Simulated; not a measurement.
Level of theory: DFT PBE, scalar-relativistic, plane waves, PAW. Settings: cutoff 420 eV, Γ-centred meshes spaced at most about 0.3 Å⁻¹, and about 0.25 Å⁻¹ or finer for metals (2π included), Gaussian smearing. No spin polarisation in the final relaxations.

These are static total energies at zero pressure.

Two relaxed structures of AlClF2:

1.

```yaml
crystal:
  lattice:
    - [3.06250, 0.00000, 0.00000]
    - [-1.53125, 2.65220, 0.00000]
    - [0.00000, 0.00000, 10.99495]
  atoms:
    - { symbol: Al, position: [0.00000, 0.00000, 0.50000] }
    - { symbol: Cl, position: [0.00000, 0.00000, 0.00000] }
    - { symbol: F, position: [0.00000, 0.00000, 0.35023] }
    - { symbol: F, position: [0.00000, 0.00000, 0.64977] }
```

2.

```yaml
crystal:
  lattice:
    - [2.75745, 0.00000, 0.00000]
    - [0.00000, 2.75745, 0.00000]
    - [0.00000, 0.00000, 8.62020]
  atoms:
    - { symbol: Al, position: [0.00000, 0.00000, 0.00000] }
    - { symbol: Cl, position: [0.00000, 0.00000, 0.50000] }
    - { symbol: F, position: [0.50000, 0.50000, 0.13412] }
    - { symbol: F, position: [0.50000, 0.50000, 0.86588] }
```

Question: Which is lower in energy, and by how much?

Answer: Cell 1 is lower, by 65 meV/atom. Cell 1 has space group P6/mmm (No. 191), 22.3 Å³/atom and no gap on its mesh; cell 2 has space group P4/mmm (No. 123), 16.4 Å³/atom and no gap. Counting Cl or F atoms around Al (for each partner element, those within 1.25 times its shortest distance or 1.15 times the sum of covalent radii, where it is the nearest in units of that sum or under 1.3; the shortest distance is added where it exceeds 1.18 times the sum of covalent radii), cell 1 has Al 2 and cell 2 has Al 8 from 2.3 Å. Both come from invented guesses. A third cell relaxed alike, in P6_3/mmc, lies 0.99 eV/atom below the lower of the two.

No dispersion correction is applied, so the spacing and binding between layers, chains or molecules are poorly described (P6/mmm, P4/mmm), and this can change margins and order among such cells. Cells relaxed within their symmetry can be saddle points.

Cost: 3 of the runs behind this (PBE cell relaxation; inputs of 4 to 8 atoms) took 58 s to 1.9 min of wall time each, on one thread of Arm Neoverse V2. Launch command: `dft run input.yaml --threads 1 --pin off --max-ram 2560MiB --backend cpu --events-out ev --progress --plain --runs-dir out`. The hosts were shared, and the program was a development build.
